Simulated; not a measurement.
An input and the part of its output that reports the observables at the nuclei.

The cell is a structure deposited in the COD whose atoms were relaxed with PBE, the cell held.

```yaml
crystal:
  lattice:
    - [-3.4326, 3.4326, 3.4326]
    - [3.4326, -3.4326, 3.4326]
    - [3.4326, 3.4326, -3.4326]
  atoms:
    - { symbol: Ge, position: [0.25, 0.125, 0.875] }
    - { symbol: Ge, position: [0.875, 0.25, 0.125] }
    - { symbol: Ge, position: [0.75, 0.375, 0.625] }
    - { symbol: Ge, position: [0.625, 0.75, 0.375] }
    - { symbol: Ge, position: [0.125, 0.875, 0.25] }
    - { symbol: Ge, position: [0.375, 0.625, 0.75] }
    - { symbol: "N", position: [0.5552, 0.5552, 0.5552] }
    - { symbol: "N", position: [0.4448, 0.5, 0.0] }
    - { symbol: "N", position: [0.5, 0.0, 0.9448] }
    - { symbol: "N", position: [0.0, 0.4448, 0.5] }
    - { symbol: "N", position: [0.9448, 0.5, 0.0] }
    - { symbol: "N", position: [0.0552, 0.0552, 0.0552] }
    - { symbol: "N", position: [0.0, 0.9448, 0.5] }
    - { symbol: "N", position: [0.5, 0.0, 0.4448] }
kpoints:
  mp_grid: { grid: [6, 6, 6] }
scf:
  occupations: { method: fermi_dirac, width: 0.02 }
hamiltonian:
  xc: pbe
  pseudopotentials: { kind: paw_fr }
output:
  forces: true
  stress: true
  populations: true
  efg:
    quadrupole_moments_barn: { Ge: -0.196, "N": 0.02044 }
    contact_densities: true
magnetization:
  noncollinear: true
  spin_orbit: true
```

```sh
dft run input.yaml --threads 4 --pin off --max-ram 8192MiB --backend cpu --events-out ev --progress --plain --runs-dir out
```

Of the output, the block on the nuclei alone is shown; the set-up, the SCF iterations, energies, forces and stress are cut. One atom of each set with nearly equal values is shown.

```
--- PAW observables at the nuclei: V_zz in 10²¹ V/m², potentials from the cell's mean, atoms counted from 1 ---
  atom   1  Ge V_zz =    +0.103471   η = 0.0000   by run symmetry: allowed   C_q = -0.4904 MHz
            electrostatic potential = -4323.708372 V   contact ρ = 210378.198670 e/Å³
  atom   7  N  V_zz =    -8.733324   η = 0.0000   by run symmetry: allowed   C_q = -4.3163 MHz
            electrostatic potential = -517.366668 V   contact ρ = 1413.285254 e/Å³
```

Hardware: 4 threads of Arm Neoverse V1 (aarch64; 8 cores open to the job, memory cap 8.0 GiB, no GPU), a shared host with a load of 0.6 a core. Wall time 73 s, CPU time 4.8 min, peak memory 2.4 GiB.
